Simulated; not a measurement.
Run, Ca$_{2}$NCl

Input file of the program:

```yaml
crystal:
  lattice:
    - [1.852666, 3.208906, 0.0]
    - [-1.852666, 3.208906, 0.0]
    - [0.0, -2.13927, 6.637601]
  atoms:
    - { symbol: "N", position: [0.5, 0.5, 0.5] }
    - { symbol: Cl, position: [0.0, 0.0, 0.0] }
    - { symbol: Ca, position: [0.2308, 0.2308, 0.6924] }
    - { symbol: Ca, position: [0.7692, 0.7692, 0.3076] }
  symmetry: { tolerance: 0.0003 }
kpoints:
  mp_grid: { grid: [8, 8, 8], shift: [0, 0, 0] }
  band_path:
    path:
      - [0.0, 0.0, 0.0]
      - [0.0, 0.0, 0.5]
      - [0.31602088, -0.31602088, 0.5]
      - [0.31602088, -0.36795825, 0.18397912]
      - [0.5, 0.0, 0.0]
      - [0.0, 0.0, 0.0]
      - [0.34198956, -0.34198956, 0.0]
      - [0.31602088, -0.34198956, 0.34198956]
      - [0.0, -0.5, 0.5]
      - [0.0, 0.0, 0.0]
    npoints: 6
magnetization:
  spin_polarized: false
scf:
  occupations: { method: fermi_dirac, width: 0.0645 }
  lower_state_search: "off"
  max_iter: 200
hamiltonian:
  pseudopotentials: { kind: paw }
  xc: r2scan
basis:
  ecutwfc: 500
  fft_grid_basis: typed
output:
  forces: true
  stress: true
  eigenvalues: true
  bader: true
  populations: true
  elf: true
  write_potential: true
  volumetric_format: npy
  dos:
    e_range: [-12, 8]
    de: 0.05
    projected: { site_lists: { Ca: [Ca], Cl: [Cl], "N": ["N"] } }
checkpoint:
  read: saved_state
```

The saved state is an earlier solution for the same cell, perhaps on another mesh. 

Excerpt of what it printed:

```
Warning: crystal.lattice misses the space group found at crystal.symmetry.tolerance 3.0e-4 in a digit that the deck types, which is why this is a warning: making the lattice exact moves one of its numbers by a whole unit of that number's last typed decimal, or more. The operation that it misses by the most changes a squared length by the fraction 3.05e-6.
Pseudopotentials: kind: paw
Pseudopotential: N, paw, valence charge 5, recommended cutoff 500 eV (meta_gga), N.paw
Pseudopotential: Cl, paw, valence charge 7, recommended cutoff 500 eV (meta_gga), Cl.paw
Pseudopotential: Ca, paw, valence charge 10, recommended cutoff 500 eV (meta_gga), Ca.paw
Functional definition: r2SCAN
  exchange = r2scan_x(k0 = k0, k1 = k1, a1 = a1)
  correlation = r2scan_c
Crystal: 4 atoms, lattice volume = 78.921 Å³
Basis set: ecut = 500 eV, 2011 PW (Γ), exchange–correlation on 120×120×216 points (64 copies of the dense FFT grid, shifted against one another)
Bands: 20, of which v1, the nominal top of the filled ones, is band 16 counted from 1 (15 counted from 0)
Symmetry: 12 space group operations
Space group: R-3m (ITA 166), of the structure as read, at distance tolerance 1.3e-3 Å
k-points: 65 of 512
Initial density: read from a saved state, or passed on in memory by an earlier SCF of this step, an earlier step, the calling program or the single point that the run made first
Functional: x = r2scan, c = r2scan; τ floored in thin density (d = 2e-4 eV/Å³)
Free energy (F): -5118.9195 eV
Harris-Foulkes:  -5118.9195 eV  (|F-HF|=3.06e-9)
Internal energy: -5118.9195 eV  (E = F + TS)
E sigma→0 (E₀):  -5118.9195 eV
Fermi energy:    8.4182 eV
--- Per-component energies (eV) ---
  E_band       = -282.0901
  E_kinetic    = 847.3414
  E_local      = -1826.2233  (includes V_loc(G=0)·N_el)
  E_nonlocal   = 199.2083
  E_hartree    = 604.0800
  E_xc         = -439.0723
  E_vxc        = -609.6482  (∫ρ·V_xc dr)
  E_paw        = -2522.1677  (= ΣΔE_a)
  E_vpaw       = -136.3764  (= ΣTr[D̂ρ^β])
  E_aug_tail   = 0.0000  (compensation charges beyond the density's cutoff)
  E_vtau       = 35.4481  (kinetic-family band-sum trace: ∫τ·v_τ [+ j·A + Jᵃ·Aᵃ] dr)
  E_ewald      = -1981.4787
  E_core_change = -0.6073  (= ΣΔE_core)
  E_smearing   =  0.0000  (= −TS)
--- Forces (eV/Å), atoms counted from 1 ---
  atom   1  N      0.0000     0.0000     0.0000
  atom   2  Cl     0.0000     0.0000     0.0000
  atom   3  Ca     0.0000     0.0000    -0.7656
  atom   4  Ca     0.0000     0.0000     0.7656
--- Stress (GPa, compression-positive) ---
       -3.2314       0.0000       0.0000
        0.0000      -3.2314       0.0000
        0.0000       0.0000      -3.6774
  P = ⅓ Tr σ = -3.3801 GPa (-33.801 kbar)
--- Löwdin populations: 4 sites ---
  site symbol       q [e]
     0      N      6.7692
     1     Cl      7.7029
     2     Ca      8.4215
     3     Ca      8.4215
  spilling = 0.0214 (of n_electrons = 32.0000)
```

Origin: a known structure type with other elements, at an estimated volume, so it need not be a known compound.

Timing: the run behind this (4 atoms in its input) took 26 s of wall time on one thread (processor not recorded). The program was a development build.
